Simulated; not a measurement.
Two free-standing sheets computed with an electronic-structure code: MoSi₂As₄ (MoSi2N4-type monolayer, relaxed with r2SCAN, a = 3.601 Å); Sc₂CCl₂ (MXene monolayer, relaxed with r2SCAN, a = 3.438 Å). These are one-electron levels of isolated sheets against the vacuum level; interface dipoles and quasiparticle corrections are left out. Computed values alone, no measurements; non-magnetic cells, some hypothetical.

```csv
level,MoSi2As4 valence top (eV),MoSi2As4 conduction bottom (eV),Sc2CCl2 valence top (eV),Sc2CCl2 conduction bottom (eV)
PBE,-4.84,-4.24,-5.94,-5.06
r2SCAN,-5.04,-4.37,-6.16,-4.98
HSE06,-5.15,-4.29,-6.42,-4.71
PBE0,-5.44,-4.01,-6.78,-4.37
```

(1) Work out the band offsets of the pair with HSE06.

(2) Which type of alignment is that, and where do carriers collect?

(3) What is the lattice mismatch?

(4) Do the edges of MoSi₂As₄ straddle the water redox levels at pH 0, −4.44 and −5.67 eV?

Answers

(1) Valence offset: -5.15 − (-6.42) = 1.27 eV, with MoSi₂As₄ on top. Conduction offset: |-4.29 − (-4.71)| = 0.42 eV, with Sc₂CCl₂ lower.

(2) Type II: holes collect in MoSi₂As₄ and electrons in Sc₂CCl₂, across an interlayer gap of -4.71 − (-5.15) = 0.44 eV. The levels disagree: PBE type III, r2SCAN type II, HSE06 type II, PBE0 type II.

(3) (3.438 − 3.601)/3.601 = -4.5 %, so a stack forms a moiré pattern or strains both layers.

(4) The conduction bottom, -4.29 eV, lies 0.15 eV above H⁺/H₂, and the valence top, -5.15 eV, 0.52 eV above O₂/H₂O: no.

The runs are scalar-relativistic, without spin-orbit coupling.

The meshes of the hybrids are coarse, so their gaps aren't converged to the digits shown.

Time and hardware: 12 timed runs behind this (inputs of 5 to 7 atoms) needed 6.1 s to 11 min of wall time each (median 61 s), on 4 threads of Arm Neoverse V1 or Arm Neoverse V2. Of these: PBE band structure (2 runs), 6.1 to 21 s each; PBE relaxation (2 runs), 24 to 77 s each; r2SCAN relaxation (2 runs), 45 to 92 s each; PBE0 single point (2 runs), 2.4 to 11 min each. This isn't a like-for-like benchmark. The hosts were shared, and the program was a development build.
